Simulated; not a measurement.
All numbers below come from DFT PBE, scalar-relativistic, plane waves, PAW. Cutoff 420 eV, Γ-centred meshes of about 0.25 Å⁻¹ or finer for metals and 0.3 Å⁻¹ for insulators (2π included), Gaussian smearing. No spin polarisation.

These are static total energies at zero pressure.

Two forms of Al3Cu2 were relaxed alike.

A.

Space group P-3m1 (No. 164). a = 4.142 Å, b = 4.142 Å, c = 5.038 Å, α = 90.00°, β = 90.00°, γ = 120.00°
| atom | site | symmetry | x | y | z |
| --- | --- | --- | --- | --- | --- |
| Al | 1a | -3m. | 0.0000 | 0.0000 | 0.0000 |
| Al | 2d | 3m. | 0.3333 | 0.6667 | 0.6486 |
| Cu | 2d | 3m. | 0.3333 | 0.6667 | 0.1597 |

B.

Space group P4/m (No. 83). a = 6.174 Å, b = 6.174 Å, c = 3.746 Å, α = 90.00°, β = 90.00°, γ = 90.00°
```csv
atom,site,symmetry,x,y,z
Al,1a,4/m..,0.0000,0.0000,0.0000
Al,4k,m..,0.8949,0.6937,0.5000
Al,1d,4/m..,0.5000,0.5000,0.5000
Cu,4j,m..,0.2005,0.5993,0.0000
```

Problem. Which form is favoured at zero pressure, and by what margin per atom?

Solution. A is lower, by 73 meV/atom. A has space group P-3m1 (No. 164), 15.0 Å³/atom and no gap on its mesh; B has Al and Cu ordered on fcc sites, space group P4/m (No. 83), 14.3 Å³/atom and no gap. Counting all near atoms (those within 1.25 times the shortest distance at each site; a plus sign parts nearer from farther groups; a slash parts the counts of unlike sites), A has Al 11/6+6, Cu 8+3 and B has Al 12, Cu 12. The lower one is the more open, so pressure narrows the difference. Both come from trial cells of a structure search.

With atoms moved at random, A came back. B had no clear such test and can be a saddle point.

Wall time of the runs, where recorded: PBE cell relaxation (2 runs, 5 to 10 atoms), 50 s to 2.4 min each on one thread; PBE phonon run, 4.4 min on 3 threads. They ran on AMD EPYC 7R43 (Zen 3). Launch command of the longest: `dft run input.yaml --threads 3 --pin off --max-ram 7680MiB --backend cpu --events-out ev --progress --plain --runs-dir out`. Each time covers all that its run computed. The hosts were shared with other jobs. The program was a development build.
